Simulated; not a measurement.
# NaCrSeS, a cell with a point defect

```
CELL_PARAMETERS angstrom
1.91117 3.11138 -0.08965
-1.79144 3.04225 -0.09513
-0.03001 -2.24403 6.68220
ATOMIC_POSITIONS crystal
Na 0.50337 0.46439 0.48158
Cr 0.97718 0.02848 0.01384
S 0.22315 0.31368 0.79497
Se 0.75469 0.73873 0.21346
```

Level: PBEsol, spin-orbit coupling; 420 eV; 6×6×3 (shifted by 0.5, 0.5, 0.5 steps) mesh; fermi-dirac occupations (width 0.1 eV); the program, fixed geometry.

Magnetic state (reached from a saved solution, and it need not be the lowest): Cr2 along (0.52, 0.85, -0.02).

**Band edges.** Within 0.7 eV of the edges, the states project mainly on Cr d (59 %), S p (23 %) and Se p (15 %) below the gap and on Cr d (62 %), Se p (14 %) and S p (13 %) above it.
**Stress.** The pressure is -0.1 GPa (compression positive), so with the atoms held at these fractions the cell is close to zero pressure; the forces are large, so a full relaxation may end otherwise. The principal stresses -4.6, -1.9, 6.1 GPa differ, so its shape would change too.
**Moments.** Cr2 3.00 μB of spin moment in Bader basins; net size 3.00 μB a cell.
**Charges.** Bader charges in e: Na +0.82, Cr +1.18, Se -0.96, S -1.05. In the mean Cr gives up most and S takes most.
**Electronic structure.** The gap on the k mesh is 0.70 eV; the mesh may miss the band edges, so the true gap of this level can be smaller.
**Forces.** The largest is on Cr2: 1.99 eV/Å, components (0.61, 0.17, -1.89). It makes 134° with the line to a nearest neighbour, Se4 at 2.37 Å, pointing away from it.

Origin: a cell with a point defect, so it need not be a known compound. Caveats: an odd or shifted mesh can miss the band edges, so this level's true gap may be smaller; atoms or cell far from equilibrium; the SCF threshold is loose for a stress.

Time and hardware: the run behind this (4 atoms in its input) needed 95 s of wall time on 2 threads (processor not recorded). The program was a development build.
